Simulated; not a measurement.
The cell is Li3P in the BiF3 structure; cell and atoms were relaxed with r2SCAN. The symmetry is Fm-3m (No. 225, cubic); a = 5.931 Å in the conventional setting, 13.04 Å³ an atom. Li has 4 Li at 2.57 Å and 4 P at 2.57 Å; Li has 8 Li at 2.57 Å and 6 P at 2.97 Å; P has 14 Li at 2.57–2.97 Å.

```cif
data_structure
_symmetry_space_group_name_H-M 'Fm-3m'
_symmetry_Int_Tables_number 225
_cell_length_a 5.9312
_cell_length_b 5.9312
_cell_length_c 5.9312
_cell_angle_alpha 90.000
_cell_angle_beta 90.000
_cell_angle_gamma 90.000
_cell_volume 208.65
loop_
_atom_site_label
_atom_site_type_symbol
_atom_site_symmetry_multiplicity
_atom_site_Wyckoff_symbol
_atom_site_fract_x
_atom_site_fract_y
_atom_site_fract_z
_atom_site_occupancy
Li1 Li 8 c 0.25000 0.75000 0.75000 1
Li2 Li 4 b 0.50000 0.00000 0.00000 1
P1 P 4 a 0.00000 0.00000 0.00000 1
```

5 runs of the program on this cell differ in the functional (and in the settings that go with it). Levels are in eV from each run's valence top; v1 is the last filled band, c1 the first empty one.

Run A, mean stress -0.7 GPa (compression positive):
```
point      v4     v3     v2     v1    c1    c2
    Γ  -10.86   0.00   0.00   0.00  4.15  4.63
    X   -9.74  -3.59  -2.35  -2.35  2.15  5.17
    U   -9.77  -3.29  -3.16  -1.90  3.06  6.63
    L  -10.07  -4.16  -0.66  -0.66  3.75  3.75
    W   -9.73  -3.05  -3.05  -2.64  4.63  4.95
```

Run B, mean stress 0.0 GPa (compression positive):
```
point      v4     v3     v2     v1    c1    c2
    Γ  -10.16   0.00   0.00   0.00  4.00  4.32
    X   -9.13  -3.31  -2.17  -2.17  1.93  4.83
    U   -9.15  -3.03  -2.92  -1.76  2.81  6.26
    L   -9.43  -3.82  -0.62  -0.62  3.48  3.48
    W   -9.12  -2.82  -2.82  -2.44  4.38  4.60
```

Run C, mean stress -2.9 GPa (compression positive):
```
point     v4     v3     v2     v1    c1    c2
    Γ  -9.68  -0.01  -0.01  -0.01  3.22  3.73
    X  -8.74  -3.20  -2.18  -2.18  1.45  4.37
    U  -8.77  -2.95  -2.88  -1.77  2.28  5.70
    L  -9.02  -3.71  -0.61  -0.61  2.89  2.89
    W  -8.74  -2.76  -2.76  -2.44  3.62  4.12
```

Run D, mean stress +0.1 GPa (compression positive):
```
point     v4     v3     v2     v1    c1    c2
    Γ  -9.72   0.00   0.00   0.00  3.29  3.85
    X  -8.75  -3.21  -2.14  -2.14  1.51  4.39
    U  -8.78  -2.95  -2.86  -1.74  2.35  5.74
    L  -9.04  -3.71  -0.60  -0.60  3.00  3.00
    W  -8.75  -2.75  -2.75  -2.42  3.76  4.15
```

Run E, mean stress -0.5 GPa (compression positive):
```
point      v4     v3     v2     v1    c1    c2
    Γ  -11.21  -0.01  -0.01  -0.01  5.22  5.59
    X  -10.04  -3.73  -2.42  -2.42  3.07  6.12
    U  -10.07  -3.42  -3.26  -1.96  4.01  7.65
    L  -10.38  -4.31  -0.69  -0.69  4.71  4.71
    W  -10.03  -3.16  -3.16  -2.71  5.70  5.93
```

Problem. Match the runs to LDA, PBE, r2SCAN, HSE06, r2SCAN0.

Solution. A is HSE06, B is r2SCAN, C is LDA, D is PBE, E is r2SCAN0. In order of the gap: LDA 1.45, PBE 1.51, r2SCAN 1.93, HSE06 2.15, r2SCAN0 3.07 eV.

No spin polarisation. The prototype was imposed, so other structures may be more stable.

The program warns that its thresholds are loose for a hybrid's stress.

The meshes of the hybrids are coarse, so their gaps aren't converged to the digits shown.

Wall times with 4 atoms in the input: LDA single point, 1.1 s; PBE band structure, 1.8 s; r2SCAN single point, 2.3 s; r2SCAN relaxation, 3.1 s; PBE relaxation, 4.5 s; HSE06 single point, 64 s; r2SCAN0 single point, 80 s. They ran on 2 threads of Arm Neoverse V1. Launch command: `dft run input.yaml --threads 2 --pin off --max-ram 2211MiB --backend cpu --events-out ev --progress --plain --runs-dir out`. Each time covers all that its run computed. The hosts were shared with other jobs. The program was a development build.
